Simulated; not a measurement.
# WTe2: the cell at several levels of theory

Aim: relax WTe2 built on the 2H-MoS2 prototype with PBE-D3(BJ), r2SCAN+rVV10 and PBE-D4 and see how far the functionals disagree on the cell. This is a trial cell built on a prototype, not taken from a measured structure, and it needn't be the compound's ground state.

Code: an electronic-structure code. PAW datasets, plane waves, zero pressure. Values at 0 K without nuclear motion; spin polarisation is off, and the phase may be a hypothetical one.

## 1. The system as given

This is the cell as the run starts from it, not yet at rest; its lengths are not the crystal's.

It is hexagonal, P6_3/mmc (No. 194); a = 4.045 Å, c = 13.965 Å in the conventional setting, 32.98 Å³ an atom. Near W stand 6 Te at 3.06 Å; near Te stand 3 W at 3.06 Å.

As a file:

```cif
data_structure
_symmetry_space_group_name_H-M 'P 1'
_symmetry_Int_Tables_number 1
_cell_length_a 4.0449
_cell_length_b 4.0449
_cell_length_c 13.9647
_cell_angle_alpha 90.000
_cell_angle_beta 90.000
_cell_angle_gamma 120.000
_cell_volume 197.87
loop_
_atom_site_label
_atom_site_type_symbol
_atom_site_fract_x
_atom_site_fract_y
_atom_site_fract_z
_atom_site_occupancy
W1 W 0.33333 0.66667 0.25000 1
W2 W 0.66667 0.33333 0.75000 1
Te1 Te 0.66667 0.33333 0.39140 1
Te2 Te 0.66667 0.33333 0.10860 1
Te3 Te 0.33333 0.66667 0.89140 1
Te4 Te 0.33333 0.66667 0.60860 1
```

## 2. Relaxation with PBE-D3(BJ)

Contents of input.yaml:

```yaml
crystal:
  lattice:
    - [4.04490174, 0.0, 0.0]
    - [-2.02245087, 3.5029876627, 0.0]
    - [0.0, 0.0, 13.96470576]
  atoms:
    - { symbol: W, position: [0.3333333333, 0.6666666667, 0.25] }
    - { symbol: W, position: [0.6666666667, 0.3333333333, 0.75] }
    - { symbol: Te, position: [0.6666666667, 0.3333333333, 0.3914048011] }
    - { symbol: Te, position: [0.6666666667, 0.3333333333, 0.1085951989] }
    - { symbol: Te, position: [0.3333333333, 0.6666666667, 0.8914048011] }
    - { symbol: Te, position: [0.3333333333, 0.6666666667, 0.6085951989] }
kpoints:
  mp_grid: { grid: [6, 6, 2] }
hamiltonian:
  xc: pbe
  dispersion: d3bj
scf:
  occupations: { method: fermi_dirac, width: 0.02 }
relax:
  f_tol: 0.005
  cell: {}
output:
  write_density: true
  write_potential: true
  elf: true
  volumetric_format: npy
```

Started as:

```sh
dft run input.yaml --threads 2 --pin off --max-ram 20275MiB --backend cpu --events-out ev --progress --plain --runs-dir out
```

The runs that follow: r2SCAN+rVV10: cell and atoms; Relaxing with PBE-D4.

Q: Predict the outcome of this session. Wanted: for each run, a; c; volume; space group; SCF geometries.

The runs gave:

```
       level  a (Å)   c (Å)  volume (Å³/atom)  space group  SCF geometries
  PBE-D3(BJ)  3.501  13.729            24.289     P6_3/mmc              10
r2SCAN+rVV10  3.539  14.206            25.685     P6_3/mmc               6
      PBE-D4  3.499  13.759            24.320     P6_3/mmc               6
```

In words: From the start to the first minimum the volume moved by -26.3 %. The volume runs from PBE-D3(BJ) (least) to r2SCAN+rVV10 (most), a spread of 5.7 %, or 1.9 % in length if all axes shared it alike. The meshes differ: PBE-D3(BJ) 6×6×2, r2SCAN+rVV10 12×12×2, PBE-D4 12×12×2.

Wall-clock times with 6 atoms in the input: PBE-D3(BJ) relaxation, 23 s; PBE-D4 relaxation, 25 s; r2SCAN+rVV10 relaxation, 77 s. They ran on 2 threads of AMD EPYC 7R13 (Zen 3). The times give a sense of scale, and aren't a controlled comparison. The hosts were shared, and the program was a development build.
